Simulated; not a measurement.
TlGeI: reading a single point

```
Ge I Tl
1.0
     4.09394    0.00000    0.00000
    -2.04697    3.54546    0.00000
     0.00000    0.00000    6.43858
Ge I Tl
1 1 1
Direct
  0.66670 0.33330 0.42270
  0.33330 0.66670 0.72140
  0.00000 0.00000 0.00000
```

Method: PBE, no spin polarisation; PAW, plane waves to 420 eV, 10×10×5 Γ-centred mesh, fermi-dirac occupations (width 0.1 eV), atoms fixed.

Q: What does the stress say?

A: The pressure is 5.0 GPa (compression positive), so with the atoms held at these fractions the cell would first expand; the forces are large, so a full relaxation may end otherwise. The principal stresses 4.0, 4.0, 6.9 GPa differ, so its shape would change too.

Q: Is there a gap?

A: It is a metal, with about 2 states/eV a cell as the mean within 0.25 eV of the Fermi level, mostly Ge p (54 %) and Tl p (23 %).

Q: How is the charge shared?

A: Bader charges in e: Tl +0.18, Ge +0.13, I -0.31. In the mean Tl gives up most and I takes most.

Q: Which atom feels the largest force, and which way?

A: The largest is on Tl3: 2.54 eV/Å, components (0.00, 0.00, 2.54). It makes 127° with the line to a nearest neighbour, I2 at 2.97 Å.

Q: Describe some of the short contacts.

A: I–Tl at 2.97 Å: least valence density 0.28 e/Å³ and ELF 0.28 there. Ge–I at 3.05 Å: least valence density 0.22 e/Å³ and ELF 0.39 there. These are pseudo-fields; inside the PAW spheres they differ from the all-electron ones.

Origin: a known structure type with other elements, at an estimated volume, so it need not be a known compound. Caveats: atoms or cell far from equilibrium.

The run behind this (3 atoms in its input) needed 33 s (wall time) on one thread (processor not recorded). The program was a development build.
